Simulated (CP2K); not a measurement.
# RuN under changes of volume

One of the cells (11.464 Å³/atom); the others are scaled copies at fixed shape and fractional positions:

```
CELL_PARAMETERS angstrom
3.18882 0.00000 0.00000
1.59441 2.76160 0.00000
1.59441 0.92053 2.60366
ATOMIC_POSITIONS crystal
Ru 0.50000 0.50000 0.50000
N 0.00000 0.00000 0.00000
```

The cell comes from a database or a generator and needn't be the stable form of this composition.

* Program: CP2K 2026.2
* Functional: PBE
* Potentials or basis: POTENTIAL_UZH Ru GTH-PBE-q16, N GTH-PBE-q5; TZVP-MOLOPT-PBE-GTH basis
* Density cutoff: 6123 eV
* k mesh: 10 × 10 × 10
* Occupations: fermi-dirac, width 0.05 eV
* Spin: no spin polarisation

```csv
volume (Å³/atom),energy over the lowest point (meV/atom),pressure (GPa)
10.776,0.00,-17.4
11.006,28.22,-21.6
11.235,62.06,-25.3
11.464,?,?
11.693,143.87,-31.3
11.923,190.63,-33.7
12.152,240.59,-35.8
```

Question: What does the run at 11.464 Å³/atom give?

Answer: Energy over the lowest point 100.82 meV/atom; pressure -28.5 GPa.

Worked out: A Birch-Murnaghan fit of order 3 (a polynomial in V^(-2/3)) to the other rows has no minimum within the range. It gives 100.81 meV/atom at 11.464 Å³/atom, against the run's 100.82, and -dE/dV = -28.7 GPa, against -28.5.

Energies are extrapolated to zero smearing.

Caveats: the basis of atomic orbitals isn't converged, which shifts pressures, moduli and gaps.

Run times: 7 timed runs behind this (PBE single point; inputs of 2 atoms) needed 80 to 95 s of wall time each (median 93 s), on one thread of Arm Neoverse V2. Launch command: `OMP_NUM_THREADS=1 cp2k.psmp -i run_eos.inp -o run_eos.out`. The hosts were shared, so the times are rough.
